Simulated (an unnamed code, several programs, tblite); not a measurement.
Energy against volume for Mg3HgSe4, ordered on the zincblende lattice (I-42m) with 8 atoms a cell, at fixed shape and fractional coordinates, computed by several methods (PBE and r2SCAN, where shown, with plane waves in the unnamed code); the cell shown is that of r2SCAN. With free coordinates or axes held, a curve is too stiff, and on another method's shape its minimum isn't the method's own volume. Space group I-42m (No. 121), tetragonal; conventional cell a = 6.002 Å, c = 12.004 Å, 27.03 Å³ an atom. Around Mg lie 4 Se at 2.57 Å; around Se lie 3 Mg at 2.57 Å and 1 Hg at 2.68 Å; around Hg lie 4 Se at 2.68 Å. Note: simulated data, non-magnetic, for a generated structure that need not be the stable one. Energies count from each curve's lowest point; fits are third-order Birch-Murnaghan.

```
Mg Se Hg
1.0
    -3.00120    3.00120    6.00203
     3.00120   -3.00120    6.00203
     3.00120    3.00120   -6.00203
Mg Se Hg
3 4 1
Cartesian
  0.0000 3.0012 3.0010
  0.0000 0.0000 6.0020
  3.0012 0.0000 3.0010
  1.4507 -1.4507 4.4562
  1.4507 1.4507 7.5478
  -1.4507 1.4507 4.4562
  1.5505 1.5505 1.5458
  0.0000 0.0000 0.0000
```

Problem. PBE, on the shape of its own relaxed cell, gives
```
V (Å³/atom)  E (meV/atom)
     26.126         15.21
     26.960          3.55
     27.794          0.00
     28.628          3.36
     29.461         12.61
```
What equilibrium volume and bulk modulus follow?

Solution. V₀ = 27.78 Å³ an atom and B₀ = 44 GPa.

GFN1-xTB (tblite), on the shape of the cell shown, as a cluster of 64 atoms at the zone centre:
```
V (Å³/atom)  E (meV/atom)
     23.787         25.47
     25.409          0.00
     27.031          4.90
     28.653         31.23
     30.274         73.02
```
This method gives a far smaller gap than DFT in a full basis, or none.
V₀ = 25.90 Å³ an atom and B₀ = 43 GPa.

Problem. GFN2-xTB (tblite), on the shape of the cell shown, as a cluster of 64 atoms at the zone centre, gives
```csv
V (Å³/atom),E (meV/atom)
23.787,59.25
25.409,15.50
27.031,0.00
28.653,4.03
30.274,21.18
```
What equilibrium volume and bulk modulus follow?

Solution. V₀ = 27.43 Å³ an atom and B₀ = 29 GPa.

r2SCAN, on the shape of its own relaxed cell:

| V (Å³/atom) | E (meV/atom) |
| --- | --- |
| 25.409 | 16.79 |
| 26.220 | 3.97 |
| 27.031 | 0.00 |
| 27.842 | 3.59 |
| 28.653 | 13.63 |

V₀ = 27.03 Å³ an atom and B₀ = 50 GPa.

light PBE (260 eV, its own mesh), on the shape of the cell shown:
```csv
V (Å³/atom),E (meV/atom)
24.868,41.69
25.950,28.49
27.031,0.00
28.112,2.35
29.193,10.11
30.274,29.47
```
The points scatter about a smooth fit, as a low cutoff and a light mesh can make them, so no fit is quoted.

Spin-orbit coupling is left out; in compounds of Pb, Bi, Tl or Hg it can lower a gap by up to about 1 eV, split its edges or invert the bands.

Wall times, where recorded: PBE single point in the unnamed code (11 runs, 8 atoms), 1.9 to 35 s each on 2 threads; r2SCAN single point in the unnamed code (5 runs, 8 atoms), 65 to 77 s each on 2 threads. They ran on Arm Neoverse N1. The hosts were shared, and the unnamed code was a development build.
